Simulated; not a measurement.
Bands of Cu2Se

```
Se Cu
1.0
     0.00000    2.91718    2.91718
     2.91718    0.00000    2.91718
     2.91718    2.91718    0.00000
Se Cu
1 2
Direct
  0.00000 0.00000 0.00000
  0.25000 0.25000 0.25000
  0.75000 0.75000 0.75000
```

Atoms are numbered in the order listed.

The cell was built from the fluorite type and relaxed in the same program, and has space group Fm-3m; it needn't be a known or the stable phase.

These are results of DFT, PBE, all-electron LAPW, scalar-relativistic, not measurements.

Settings: a Γ-centred 13×13×13 k mesh, Fermi–Dirac smearing of 0.05 eV, basis error target 0.5 meV/atom, no spin polarisation.

Points in fractions of the reciprocal vectors of this cell: Γ (0, 0, 0), X (0.5, 0, 0.5), U (0.625, 0.25, 0.625), K (0.375, 0.375, 0.75), L (0.5, 0.5, 0.5), W (0.5, 0.25, 0.75). The path joins them by straight lines in the order Γ–X–U–K–Γ–L–W–X; legs that retrace an earlier one aren't tabulated. Energies are in eV from the Fermi level.

(1) List the levels at K between -20 and 7.5 eV.

(2) List the levels at W between -20 and 7.5 eV.

(3) List the levels at U between -20 and 7.5 eV.

(4) What is the band gap?

## Answers

(1) -14.25, -6.87, -5.95, -4.99, -3.33, -3.19, -3.18, -2.69, -2.64, -2.56, -2.48, -2.42, -1.78, -1.59, 1.51, 3.81, 5.71, 6.84, 7.27.

(2) -14.23, -6.43 (×2), -5.09, -3.32, -3.18 (×2), -2.71 (×2), -2.55, -2.49, -2.45, -1.80 (×2), 4.00, 4.05 (×2), 4.26.

(3) -14.25, -6.87, -5.95, -4.99, -3.33, -3.19, -3.18, -2.69, -2.64, -2.56, -2.48, -2.42, -1.78, -1.59, 1.51, 3.81, 5.71, 6.84, 7.27.

(4) None at this level of theory (metallic, semimetallic, or a small gap that the functional closes).

The run behind this (3 atoms in its input) needed 59 s (wall time) on one thread (processor not recorded). The program was a development build.
